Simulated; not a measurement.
## Surface bands of Co(0001), 13 layers

Wanted: the surface levels of Co(0001), 13 layers, and its levels against the vacuum.

Calculated with an electronic-structure code; plane-wave DFT, PBE, built-in PAW.

**1. Starting point**

The cell holds 13 atoms: 13 Co. Its edges and angles: a = 2.510 Å, b = 2.510 Å, c = 42.427 Å, α = 90.0°, β = 90.0°, γ = 60.0°. Vacuum lies along c.

**2. Relaxation**

The structure is relaxed first, because levels and dipoles at a surface follow the positions of the outer atoms.

File input.yaml:

```yaml
crystal:
  lattice:
    - [2.51, 0.0, 0.0]
    - [1.255, 2.1737237635, 0.0]
    - [0.0, 0.0, 42.42732]
  atoms:
    - { symbol: Co, position: [0.0, 0.0, 0.2121274688], spin: 1.7 }
    - { symbol: Co, position: [0.6666666667, 0.6666666667, 0.260106224], spin: 1.7 }
    - { symbol: Co, position: [0.0, 0.0, 0.3080849792], spin: 1.7 }
    - { symbol: Co, position: [0.6666666667, 0.6666666667, 0.3560637344], spin: 1.7 }
    - { symbol: Co, position: [0.0, 0.0, 0.4040424896], spin: 1.7 }
    - { symbol: Co, position: [0.6666666667, 0.6666666667, 0.4520212448], spin: 1.7 }
    - { symbol: Co, position: [0.0, 0.0, 0.5], spin: 1.7 }
    - { symbol: Co, position: [0.6666666667, 0.6666666667, 0.5479787552], spin: 1.7 }
    - { symbol: Co, position: [0.0, 0.0, 0.5959575104], spin: 1.7 }
    - { symbol: Co, position: [0.6666666667, 0.6666666667, 0.6439362656], spin: 1.7 }
    - { symbol: Co, position: [0.0, 0.0, 0.6919150208], spin: 1.7 }
    - { symbol: Co, position: [0.6666666667, 0.6666666667, 0.739893776], spin: 1.7 }
    - { symbol: Co, position: [0.0, 0.0, 0.7878725312], spin: 1.7 }
magnetization:
  spin_polarized: true
kpoints:
  mp_grid: { grid: [18, 18, 1] }
hamiltonian:
  xc: pbe
scf:
  occupations: { method: fermi_dirac, width: 0.1 }
  convergence: { dr2_threshold: 1.0e-08 }
efield:
  axis: 3
  dipole_correction: true
  ramp_position: 0.97
  ramp_width: 0.06
relax:
  f_tol: 0.01
  max_steps: 60
  constraints: [{ sites: [3, 4, 5, 6, 7, 8, 9] }]
output:
  write_potential: true
  write_density: true
  volumetric_format: npy
```

Run with:

```console
$ dft run input.yaml --threads 4 --pin off --max-ram 12288MiB --backend cpu --events-out ev --progress --plain --runs-dir out
```

Numbers of over 12 decimals in the logs are rounded to 6 here.

What it wrote:

```text
Engine: dft, aarch64-unknown-linux-gnu
Pseudopotentials: kind: paw
Pseudopotential: Co, paw, valence charge 17, recommended cutoff 420 eV (normal), Co.paw
Functional definition: PBE
  parameter kappa = 0.804
  parameter beta = 0.066725
  exchange = pbe_x(kappa = kappa, mu = beta*pi^2/3)
  correlation = pbe_c(beta = beta)
Crystal: 13 atoms, lattice volume = 231.485 Å³
Basis set: ecut = 420 eV, 4527 PW (Γ), exchange–correlation on 36×36×576 points (8 copies of the dense FFT grid, shifted against one another)
Bands: 146, of which v1, the nominal top of the filled ones, is band 111 counted from 1 (110 counted from 0)
Symmetry: 6 space group operations
k-points: 37 of 324 (time reversal used)
Non-local potential: Co, projectors of the file, l = 0: 3, l = 1: 2, l = 2: 3, l = 3: 1
PAW form: soft (Blöchl's): semilocal exchange-correlation on the pseudo side does not see the compensation charge
PAW one-centre angular grid: Co, 590 points (default); XC on 64 Gauss nodes
Initial density: superposition of atomic densities (neutral atoms: chi_scale 0, normalization atom)
Starting moments: Σ|m| = 22.1 μB on 13 of 13 sites
Initial wavefunctions: pseudopotential atomic-orbital guess
Functional: x = pbe(κ = 0.804, μ = 0.219515), c = pbe(β = 0.066725)
SCF iter   1: F=—  HF=-66633.686099 eV  |F-HF|=—  |Δ(HF+E_count)|=         —  Δρ=7.33e-2 (↑1.83e-2 ↓7.33e-2)  dr2=2.44e1  dr2_m=1.86e0  M=21.688 μB ∫|m|=22.458 μB  β_m=1.00  ethr=3.10e-3  p=0.000 e·Å  D=5.23e-13 V/Å  ΔV_dip=-0.00 eV  dr2_dipole=1.71e-6  V_vac-E_F(+/−)=7.71/7.71 eV  ⟨swp⟩=7.2  Hψ=43906  notcnv=0  defer=535
Mixer restart at iter 1: flushing history
efield: sawtooth ramp at fractional position 0.9700 (set: `efield.ramp_position`, or a place that a band, a saddle search or an elastic batch's reference lends), width 0.0600; the density the first Hamiltonian is built on has a dipole p = 0.000 e·Å; the dipole correction subtracts the counter field D = 5.23e-13 V/Å, which shifts the + side's vacuum level by -0.00 eV against the − side's; the planar-averaged density in the ramp window peaks in size at 1.0e-5 e/Å³
preconditioner: auto → LDOS  [metal: Δε(μ)=0.004 eV  Ē_g=7.584 eV  σ=0.100 eV  W_gap=0.01  n_scr=36 (ndim 8)  ℏωp=26.4 eV  f_vac=0.353  D(μ)=14.18/eV (n_scr^D=182)]
spin=Collinear: LDOS preconditioning applied to the charge; magnetization (m = ρ↑ − ρ↓) channel mixes plain (no charge-response kernel on spin).
SCF iter   2: F=—  HF=-66630.121635 eV  |F-HF|=—  |Δ(HF+E_count)|=    3.56e0  Δρ=1.65e-2 (↑1.65e-2 ↓9.55e-3)  dr2=7.14e-1  dr2_m=2.62e-1  M=21.735 μB ∫|m|=23.394 μB  β_m=0.33  ethr=3.10e-3  p=0.000 e·Å  D=1.24e-5 V/Å  ΔV_dip=-0.00 eV  dr2_dipole=3.66e-6  V_vac-E_F(+/−)=6.52/6.52 eV  ⟨swp⟩=2.4  Hψ=18166  notcnv=0  defer=943
density mixer auto → msr1: a metal under ldos (density of states about μ 3.33 of a free-electron gas's, 36 screened modes)
SCF iter   3: F=—  HF=-66634.073042 eV  |F-HF|=—  |Δ(HF+E_count)|=    3.95e0  Δρ=8.91e-3 (↑8.91e-3 ↓6.38e-3)  dr2=1.60e-1  dr2_m=9.94e-2  M=21.696 μB ∫|m|=23.506 μB  β_m=0.53  ethr=3.23e-4  p=0.000 e·Å  D=5.23e-6 V/Å  ΔV_dip=-0.00 eV  dr2_dipole=6.10e-7  V_vac-E_F(+/−)=6.00/6.00 eV  ⟨swp⟩=2.6  Hψ=18277  notcnv=0  defer=948
SCF iter   4: F=—  HF=-66638.149278 eV  |F-HF|=—  |Δ(HF+E_count)|=         —  Δρ=6.72e-3 (↑6.72e-3 ↓3.81e-3)  dr2=3.07e-1  dr2_m=9.85e-3  M=21.621 μB ∫|m|=23.754 μB  β_m=0.53  ethr=7.24e-5  p=0.000 e·Å  D=1.57e-6 V/Å  ΔV_dip=-0.00 eV  dr2_dipole=2.49e-7  V_vac-E_F(+/−)=5.22/5.22 eV  ⟨swp⟩=2.9  Hψ=22654  notcnv=0  defer=950
SCF iter   5: F=—  HF=-66638.533513 eV  |F-HF|=—  |Δ(HF+E_count)|=   3.84e-1  Δρ=4.08e-3 (↑4.08e-3 ↓2.79e-3)  dr2=1.03e-1  dr2_m=4.00e-3  M=21.471 μB ∫|m|=23.626 μB  β_m=0.62  ethr=7.24e-5  p=-0.000 e·Å  D=-3.80e-7 V/Å  ΔV_dip=0.00 eV  dr2_dipole=2.01e-7  V_vac-E_F(+/−)=5.14/5.14 eV  ⟨swp⟩=2.2  Hψ=18530  notcnv=0  defer=971
SCF iter   6: F=—  HF=-66638.607426 eV  |F-HF|=—  |Δ(HF+E_count)|=   7.39e-2  Δρ=1.66e-3 (↑1.64e-3 ↓1.66e-3)  dr2=1.86e-2  dr2_m=8.10e-4  M=21.417 μB ∫|m|=23.607 μB  β_m=0.71  ethr=4.64e-5  p=0.000 e·Å  D=9.71e-7 V/Å  ΔV_dip=-0.00 eV  dr2_dipole=1.01e-7  V_vac-E_F(+/−)=5.08/5.08 eV  ⟨swp⟩=2.0  Hψ=16747  notcnv=0  defer=975
SCF iter   7: F=—  HF=-66638.635132 eV  |F-HF|=—  |Δ(HF+E_count)|=   2.77e-2  Δρ=1.63e-3 (↑1.63e-3 ↓1.08e-3)  dr2=2.71e-2  dr2_m=2.96e-4  M=21.345 μB ∫|m|=23.573 μB  β_m=0.56  ethr=8.44e-6  p=-0.000 e·Å  D=-7.91e-7 V/Å  ΔV_dip=0.00 eV  dr2_dipole=1.41e-7  V_vac-E_F(+/−)=5.02/5.02 eV  ⟨swp⟩=2.7  Hψ=21411  notcnv=0  defer=974
SCF iter   8: F=—  HF=-66638.632416 eV  |F-HF|=—  |Δ(HF+E_count)|=   2.72e-3  Δρ=7.19e-4 (↑7.19e-4 ↓5.47e-4)  dr2=4.96e-3  dr2_m=5.05e-5  M=21.342 μB ∫|m|=23.578 μB  β_m=0.45  ethr=8.44e-6  p=-0.000 e·Å  D=-2.53e-7 V/Å  ΔV_dip=0.00 eV  dr2_dipole=7.64e-9  V_vac-E_F(+/−)=5.01/5.01 eV  ⟨swp⟩=2.1  Hψ=14171  notcnv=0  defer=975
SCF iter   9: F=—  HF=-66638.631640 eV  |F-HF|=—  |Δ(HF+E_count)|=   7.76e-4  Δρ=1.99e-4 (↑1.45e-4 ↓1.99e-4)  dr2=1.64e-4  dr2_m=1.37e-5  M=21.342 μB ∫|m|=23.582 μB  β_m=0.60  ethr=2.25e-6  p=0.000 e·Å  D=7.98e-8 V/Å  ΔV_dip=-0.00 eV  dr2_dipole=2.87e-12  V_vac-E_F(+/−)=5.00/5.00 eV  ⟨swp⟩=2.1  Hψ=14647  notcnv=0  defer=975
SCF iter  10: F=—  HF=-66638.631733 eV  |F-HF|=—  |Δ(HF+E_count)|=   9.33e-5  Δρ=8.91e-5 (↑7.48e-5 ↓8.91e-5)  dr2=8.40e-5  dr2_m=2.23e-6  M=21.338 μB ∫|m|=23.581 μB  β_m=0.53  ethr=7.42e-8  p=0.000 e·Å  D=1.32e-7 V/Å  ΔV_dip=-0.00 eV  dr2_dipole=7.05e-13  V_vac-E_F(+/−)=4.99/4.99 eV  ⟨swp⟩=2.7  Hψ=20524  notcnv=0  defer=976
SCF iter  11: F=—  HF=-66638.631755 eV  |F-HF|=—  |Δ(HF+E_count)|=   2.20e-5  Δρ=4.65e-5 (↑4.65e-5 ↓2.97e-5)  dr2=4.45e-5  dr2_m=5.22e-7  M=21.336 μB ∫|m|=23.581 μB  β_m=0.49  ethr=3.80e-8  p=0.000 e·Å  D=9.59e-8 V/Å  ΔV_dip=-0.00 eV  dr2_dipole=4.66e-10  V_vac-E_F(+/−)=4.99/4.99 eV  ⟨swp⟩=2.1  Hψ=15713  notcnv=0  defer=977
SCF iter  12: F=—  HF=-66638.631755 eV  |F-HF|=—  |Δ(HF+E_count)|=   1.91e-8  Δρ=1.62e-5 (↑1.62e-5 ↓1.62e-5)  dr2=1.07e-5  dr2_m=2.25e-7  M=21.336 μB ∫|m|=23.582 μB  β_m=0.50  ethr=2.02e-8  p=0.000 e·Å  D=8.64e-8 V/Å  ΔV_dip=-0.00 eV  dr2_dipole=1.07e-11  V_vac-E_F(+/−)=4.98/4.98 eV  ⟨swp⟩=1.9  Hψ=12959  notcnv=0  defer=976
SCF iter  13: F=—  HF=-66638.631755 eV  |F-HF|=—  |Δ(HF+E_count)|=   8.54e-8  Δρ=9.20e-6 (↑6.53e-6 ↓9.20e-6)  dr2=4.24e-7  dr2_m=8.56e-8  M=21.336 μB ∫|m|=23.582 μB  β_m=0.58  ethr=4.83e-9  p=0.000 e·Å  D=5.37e-8 V/Å  ΔV_dip=-0.00 eV  dr2_dipole=2.83e-11  V_vac-E_F(+/−)=4.98/4.98 eV  ⟨swp⟩=2.0  Hψ=14139  notcnv=0  defer=976
[...]
SCF iter   7: F=—  HF=-66638.680938 eV  |F-HF|=—  |Δ(HF+E_count)|=   2.16e-7  Δρ=1.26e-5 (↑1.26e-5 ↓1.06e-5)  dr2=5.74e-6  dr2_m=1.95e-7  M=21.239 μB ∫|m|=23.449 μB  β_m=0.61  ethr=6.46e-10  p=0.000 e·Å  D=1.41e-8 V/Å  ΔV_dip=-0.00 eV  dr2_dipole=1.36e-13  V_vac-E_F(+/−)=4.93/4.93 eV  ⟨swp⟩=2.1  Hψ=19190  notcnv=0  defer=1025
SCF iter   8: F=—  HF=-66638.680938 eV  |F-HF|=—  |Δ(HF+E_count)|=   8.81e-8  Δρ=6.07e-6 (↑6.07e-6 ↓5.51e-6)  dr2=2.10e-6  dr2_m=2.64e-8  M=21.239 μB ∫|m|=23.449 μB  β_m=0.52  ethr=6.46e-10  p=0.000 e·Å  D=5.22e-9 V/Å  ΔV_dip=-0.00 eV  dr2_dipole=5.93e-13  V_vac-E_F(+/−)=4.93/4.93 eV  ⟨swp⟩=2.0  Hψ=14841  notcnv=0  defer=1025
SCF iter   9: F=—  HF=-66638.680938 eV  |F-HF|=—  |Δ(HF+E_count)|=   1.28e-7  Δρ=3.72e-6 (↑3.17e-6 ↓3.72e-6)  dr2=1.70e-6  dr2_m=1.13e-8  M=21.240 μB ∫|m|=23.449 μB  β_m=0.44  ethr=6.46e-10  p=0.000 e·Å  D=3.29e-10 V/Å  ΔV_dip=-0.00 eV  dr2_dipole=3.34e-13  V_vac-E_F(+/−)=4.93/4.93 eV  ⟨swp⟩=1.2  Hψ=10940  notcnv=0  defer=1025
SCF iter  10: F=—  HF=-66638.680938 eV  |F-HF|=—  |Δ(HF+E_count)|=   1.08e-7  Δρ=1.97e-6 (↑1.60e-6 ↓1.97e-6)  dr2=4.07e-8  dr2_m=4.24e-9  M=21.240 μB ∫|m|=23.449 μB  β_m=0.43  ethr=6.46e-10  p=-0.000 e·Å  D=-1.14e-9 V/Å  ΔV_dip=0.00 eV  dr2_dipole=8.90e-13  V_vac-E_F(+/−)=4.93/4.93 eV  ⟨swp⟩=1.6  Hψ=11831  notcnv=0  defer=1025
SCF iter  11: F=—  HF=-66638.680938 eV  |F-HF|=—  |Δ(HF+E_count)|=   8.80e-9  Δρ=9.91e-7 (↑9.91e-7 ↓7.53e-7)  dr2=6.88e-9  dr2_m=6.23e-10  M=21.240 μB ∫|m|=23.449 μB  β_m=0.42  ethr=1.84e-11  p=-0.000 e·Å  D=-3.62e-9 V/Å  ΔV_dip=0.00 eV  dr2_dipole=1.18e-14  V_vac-E_F(+/−)=4.93/4.93 eV  ⟨swp⟩=2.5  Hψ=19122  notcnv=0  defer=1025
SCF iter  12: F=—  HF=-66638.680938 eV  |F-HF|=—  |Δ(HF+E_count)|=   6.46e-9  Δρ=6.02e-7 (↑6.02e-7 ↓4.10e-7)  dr2=1.56e-9  dr2_m=3.46e-10  M=21.240 μB ∫|m|=23.449 μB  β_m=0.62  ethr=3.11e-12  p=-0.000 e·Å  D=-3.32e-9 V/Å  ΔV_dip=0.00 eV  dr2_dipole=1.24e-15  V_vac-E_F(+/−)=4.93/4.93 eV  ⟨swp⟩=2.0  Hψ=13699  notcnv=0  defer=1025
SCF iter  13: F=—  HF=-66638.680938 eV  |F-HF|=—  |Δ(HF+E_count)|=   2.08e-9  Δρ=4.67e-7 (↑4.67e-7 ↓3.10e-7)  dr2=6.91e-10  dr2_m=2.28e-10  M=21.240 μB ∫|m|=23.449 μB  β_m=0.67  ethr=1.00e-12  p=-0.000 e·Å  D=-7.94e-10 V/Å  ΔV_dip=0.00 eV  dr2_dipole=1.28e-14  V_vac-E_F(+/−)=4.93/4.93 eV  ⟨swp⟩=2.4  Hψ=17652  notcnv=0  defer=1025
SCF iter  14: F=-66638.680938 eV  HF=-66638.680938 eV  |F-HF|=1.72e-9  |Δ(HF+E_count)|=  8.00e-10  Δρ=7.73e-7 (↑2.17e-7 ↓7.73e-7)  dr2=2.45e-9  dr2_m=3.16e-10  M=21.240 μB ∫|m|=23.449 μB  ethr=1.00e-12  p=-0.000 e·Å  D=-7.04e-10 V/Å  ΔV_dip=0.00 eV  dr2_dipole=1.07e-15  V_vac-E_F(+/−)=4.93/4.93 eV  ⟨swp⟩=6.4  Hψ=60295  notcnv=0
SCF 4 converged in 14 iterations: F = -66638.680938 eV  dr2 = 2.45e-9
relax step   4: F+E_penalty+E_count = -66638.68093789 eV  Δ(F+E_penalty+E_count) = -4.531e-4 eV  max|allowed force component| = 1.024e-3 eV/Å  Δτ_max = 0.0094 Å  (14 SCF iters, accepted)
NSCF: frozen V_eff on 37 k-points
the band table was solved once a step of the walk had ended and its energy, with any forces and stress, was formed, with the checks that follow a solve (50800 applications of the Hamiltonian). They found nothing against the state; the energy, forces and stress were not computed again (output.eigenvalues in the input reference)
WARN: The output density's exchange-correlation potential varies sharply where the density is thin. Do not read a vacuum level from v_tot or v_xc, or from such a field of the output density. On a cell that repeats whose density bears no net charge and no dipole along the vacuum's axis use v_es (v_loc + v_h of the components); under efield.dipole_correction with no amplitude use v_es + v_field, which holds any externa [...]
SCF converged after 14 iterations
Magnetization: 21.2397 μB (121.1198 up, 99.8802 down)
Absolute magnetization: 23.4564 μB (∫|ρ↑−ρ↓|, with the PAW one-centre terms)
Spin contamination: 0.4095 ħ² per cell (⟨S²⟩ above its minimum at these occupations)
Per-site moments (μB) at R_I (Å): [(1.783076, 1.002027), (1.716484, 1.002027), (1.679118, 1.017476), (1.691717, 1.017476), (1.694899, 1.030734), (1.699407, 1.030734), (1.695939, 1.030734), (1.699407, 1.030734), (1.694899, 1.030734), (1.691717, 1.017476), (1.679118, 1.017476), (1.716484, 1.002027), (1.783076, 1.002027)]
Free energy (F): -66638.680938 eV
Harris-Foulkes:  -66638.680938 eV  (|F-HF|=1.72e-9)
Internal energy: -66638.276464 eV  (E = F + TS)
E sigma→0 (E₀):  -66638.478701 eV
Entropy (-TS):   -0.404474 eV (-31.113 meV/atom)
Fermi energy:    9.536456 eV
Dipole field:    D = 0.000000 V/Å  (p = 0.000000 e·Å, saw-weighted, corrected)
Work function:   Φ+ = 4.9262 eV   Φ− = 4.9262 eV
Levels:          The Fermi level and band energies are counted from a zero that moves with the ramp; work functions are not
--- Per-component energies (eV) ---
  E_band       = -5187.995224
  E_kinetic    = 5888.044014
  E_local      = -869947.597921  (includes V_loc(G=0)·N_el)
  E_nonlocal   = 5909.227050
  E_hartree    = 430989.203657
  E_xc         = -2061.952762
  E_vxc        = -2660.380807  (∫ρ·V_xc dr)
  E_paw        = -19699.916313  (= ΣΔE_a)
  E_vpaw       = -6355.670293  (= ΣTr[D̂ρ^β])
  E_aug_tail   = 0.000987  (compensation charges beyond the density's cutoff)
  E_efield     = 0.000000  (sawtooth field / dipole correction)
  E_vefield    = 0.000000  (∫n·V_field dr)
  E_ewald      = 382284.714824
  E_smearing   = -0.404474  (= −TS)
  E_closure    = 0.000000  (closes the sum)
  Σ components = -66638.680938   (vs F -66638.680938, Δ=0.00e0)
--- Forces (eV/Å), atoms counted from 1 ---
  atom   1  Co     0.00000000    -0.00000000     0.00102388
  atom   2  Co    -0.00000000    -0.00000000    -0.00049946
  atom   3  Co     0.00000000     0.00000000    -0.00010367
  atom   4  Co    -0.00000000    -0.00000000     0.11279870
  atom   5  Co     0.00000000     0.00000000     0.05810903
  atom   6  Co    -0.00000000    -0.00000000    -0.01680369
  atom   7  Co     0.00000000     0.00000000     0.00000002
  atom   8  Co    -0.00000000    -0.00000000     0.01680366
  atom   9  Co     0.00000000     0.00000000    -0.05810895
  atom  10  Co    -0.00000000    -0.00000000    -0.11279870
  atom  11  Co     0.00000000     0.00000000     0.00010342
  atom  12  Co    -0.00000000    -0.00000000     0.00049954
  atom  13  Co     0.00000000    -0.00000000    -0.00102356
  max |Σ_I F_I| component: 2.26e-7 eV/Å
--- Band table (eV; the first three rows and the last of 74) ---
  k-point 0 ↑: bands = [... 107 lower, 7.9443, 7.9443, 8.0847, 8.0847, 8.1670, 8.2290, 8.2290, 8.3774, ... 31 higher]
  k-point 1 ↑: bands = [... 107 lower, 7.8257, 7.9309, 7.9581, 8.0662, 8.0737, 8.1210, 8.2206, 8.2342, ... 31 higher]
  k-point 2 ↑: bands = [... 107 lower, 7.7561, 7.7694, 7.8797, 7.9029, 7.9893, 8.0495, 8.1058, 8.2009, ... 31 higher]
  k-point 36 ↓: bands = [... 107 lower, 10.4818, 10.4959, 10.5137, 10.5381, 10.5455, 10.5633, 10.5721, 10.5799, ... 31 higher]
--- Relaxed structure (4 steps of the walk, 4 accepted, 0 SCFs on fresh bases) ---
  F+E_penalty+E_count = -66638.68093789 eV   max|allowed force component| = 1.024e-3 eV/Å
  atoms:
    - { symbol: Co, position: [8.128174981978235e-18, 0, 0.215038] }
    - { symbol: Co, position: [0.666667, 0.666667, 0.260989] }
    - { symbol: Co, position: [2.60534915358582e-18, 0, 0.309018] }
    - { symbol: Co, position: [0.666667, 0.666667, 0.3560637344] }
    - { symbol: Co, position: [0.0, 0.0, 0.404042] }
    - { symbol: Co, position: [0.666667, 0.666667, 0.4520212448] }
    - { symbol: Co, position: [0.0, 0.0, 0.5] }
    - { symbol: Co, position: [0.666667, 0.666667, 0.5479787552] }
    - { symbol: Co, position: [0.0, 0.0, 0.5959575104] }
    - { symbol: Co, position: [0.666667, 0.666667, 0.6439362656] }
    - { symbol: Co, position: [-2.6053495990667202e-18, 0, 0.690982] }
    - { symbol: Co, position: [0.666667, 0.666667, 0.739011] }
    - { symbol: Co, position: [-8.128176116457163e-18, 0, 0.784962] }
```

The job ended after 10 min (4 threads of Arm Neoverse V1, shared host; peak memory 2.2 GiB).

Step by step:

| step | energy less that of the first step (eV) | largest force component (eV/Å) |
| --- | --- | --- |
| 1 | 0.0000 | 0.4488 |
| 2 | -0.0315 | 0.2801 |
| 3 | -0.0487 | 0.0541 |
| 4 | -0.0492 | 0.0010 |

Forces are held to the 6 operations that the run works with; a distortion that breaks them can't arise in this run.

The atoms that moved most (Å):

| atom | dx | dy | dz | length |
| --- | --- | --- | --- | --- |
| Co13 | 0.000 | 0.000 | -0.123 | 0.123 |
| Co1 | 0.000 | 0.000 | 0.123 | 0.123 |
| Co11 | 0.000 | 0.000 | -0.040 | 0.040 |
| Co3 | 0.000 | 0.000 | 0.040 | 0.040 |
| Co12 | 0.000 | 0.000 | -0.037 | 0.037 |
| Co2 | 0.000 | 0.000 | 0.037 | 0.037 |

This step gave:

```yaml
energy_at_zero_smearing: -66638.4787 eV
total_moment: 21.24 μB
work_function_upper_face: 4.926 eV
```

Site moment by atom:

| atom | site moment (μB) |
| --- | --- |
| Co1 | 1.78 |
| Co2 | 1.72 |
| Co3 | 1.68 |
| Co4 | 1.69 |
| Co5 | 1.69 |
| Co6 | 1.70 |
| Co7 | 1.70 |
| Co8 | 1.70 |
| Co9 | 1.69 |
| Co10 | 1.69 |
| Co11 | 1.68 |
| Co12 | 1.72 |
| Co13 | 1.78 |

The relaxation took 4 steps and lowered the energy by 0.049 eV; the largest force on the free atoms ends at 0.0010 eV/Å.

The work function of the upper face is 4.93 eV.

[end of part 1 of 3]

[Logs are printed without paths, hosts, clocks, repeated set-up lines and the standing remarks that a program may print on its own settings, such as how far it seeks lower states.]

[Hosts, paths, dates, database ids (printed as entryN), source tags and the programs' standing remarks are cut or masked in the printed files.]

[Maps of the electrostatic potential energy from the program leave out the sawtooth potential of an applied field or a dipole correction, so their vacuum need not be flat; planar profiles and work functions include it.]
